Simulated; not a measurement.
**CsMgPH12O10: ¹⁷O NMR of the central transition**

Cell: a refined structure from the COD, ions relaxed with PBE at fixed cell.

Space group F-43m (No. 216); a = 10.0308 Å.

| site | Wyckoff | site symmetry | x | y | z |
| --- | --- | --- | --- | --- | --- |
| Cs | 4c | -43m | 0.7500 | 0.2500 | 0.7500 |
| Mg | 4a | -43m | 0.0000 | 0.0000 | 0.0000 |
| H | 48h | ..m | 0.2632 | 0.4416 | 0.5584 |
| P | 4d | -43m | 0.2500 | 0.7500 | 0.2500 |
| O16 | 24f | 2.mm | 0.2072 | 0.5000 | 0.5000 |
| O22 | 16e | .3m | 0.3398 | 0.6602 | 0.3398 |

One atom of each set is listed; the run and its k-mesh use a cell of 25 atoms with edges of 7.09, 7.09, 7.09 Å.

Level of theory: DFT, PBE, plane waves and PAW, scalar-relativistic, 420 eV cutoff, Γ-centred 4×4×4 k-points, fixed occupations.

¹⁷O has I = 5/2 and Q = -25.58 mb (Pyykkö 2018); at 7.05 T its Larmor frequency is ν₀ = 40.7 MHz. Only the quadrupole interaction is simulated: positions count from each site's isotropic chemical shift, and shift anisotropy, dipolar and J coupling are left out.

The O sites: O16 (6 atoms; 2 H at 1.00 Å, 1 Mg at 2.08 Å); O22 (4 atoms; 1 P at 1.56 Å; also 3 H at 1.64 Å).

Fitted components of the simulated spectrum:

```csv
component,|C_Q| (MHz),η
A,5.41,0.00
B,7.61,0.80
```

(1) Which site most likely gives which component?

## Answers

(1) By the calculation, A is O22, B is O16. An axis of threefold or higher order runs through O22, so V_zz lies along it and η is zero. Like point charges on the first shell alone (each adding as 1/d³) would give the same order.

Cost: the run behind this (25 atoms in its input) took 4.9 min on one thread of Arm Neoverse V1. Launch command: `dft run input.yaml --threads 1 --pin off --max-ram 3072MiB --backend cpu --events-out ev --progress --plain --runs-dir out`. The host was shared, and the program was a development build.
